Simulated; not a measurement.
**Mn₃C, all-electron reference calculation**

This is model Mn₃C built from the ReO3 structure and then distorted.

PBE on all-electron LAPW: scalar relativity, no spin–orbit coupling, point nuclei. 2×2×2 (shift 0.5, 0.5, 0.5 mesh steps) k-points (coarse, not zone-converged), Fermi–Dirac occupations at kT = 0.15 eV. In metals such a mesh can move stress, forces and moments by their own size. No spin polarisation. So it leaves out the moments that atoms of Mn often carry.

Lattice vectors (Å):
```
 3.8304  0.0905 -0.0832
 0.0905  3.7365  0.0265
-0.0832  0.0265  3.5671
```

```json
{"atom": "C1", "x": "0.6040", "y": "0.3906", "z (fractional)": "0.7725"}
{"atom": "Mn2", "x": "0.1288", "y": "0.4045", "z (fractional)": "0.7772"}
{"atom": "Mn3", "x": "0.6135", "y": "0.9263", "z (fractional)": "0.7437"}
{"atom": "Mn4", "x": "0.5940", "y": "0.4052", "z (fractional)": "0.2517"}
```

Forces in eV/Å:
```
C1    1.983  2.783 -2.035
Mn2  -1.751 -0.007  0.605
Mn3   0.359 -2.973 -0.803
Mn4  -0.590  0.197  2.233
```

Stress (GPa; xx, yy, zz, yz, xz, xy; compression positive): -1.32, 6.39, 19.27, 2.85, -1.79, -0.40.

| Quantity | Value |
| --- | --- |
| All-electron E − TS, for this scheme | -95618.140 eV |
| Pressure | 8.12 GPa |
| Largest force | 3.977 eV/Å |

Problem. The same cell and mesh under PBE (spin-polarised): what changes? Spin-polarised from the start moments 0, 5, -5, 5 μB (atoms as listed), with no search for lower states.

Solution. Against PBE without spin, the pressure increases by 13.65 GPa to 21.77 GPa, and the forces move by 1.245 eV/Å (r.m.s. over the atoms). The free energy decreases by 196.9 meV an atom. The total moment is 1.73 μB. The absolute moment is 6.91 μB.

Forces (eV/Å): C1 (2.345, 3.109, -2.278); Mn2 (-3.261, 0.303, -0.206); Mn3 (0.398, -3.894, -0.552); Mn4 (0.518, 0.483, 3.036).
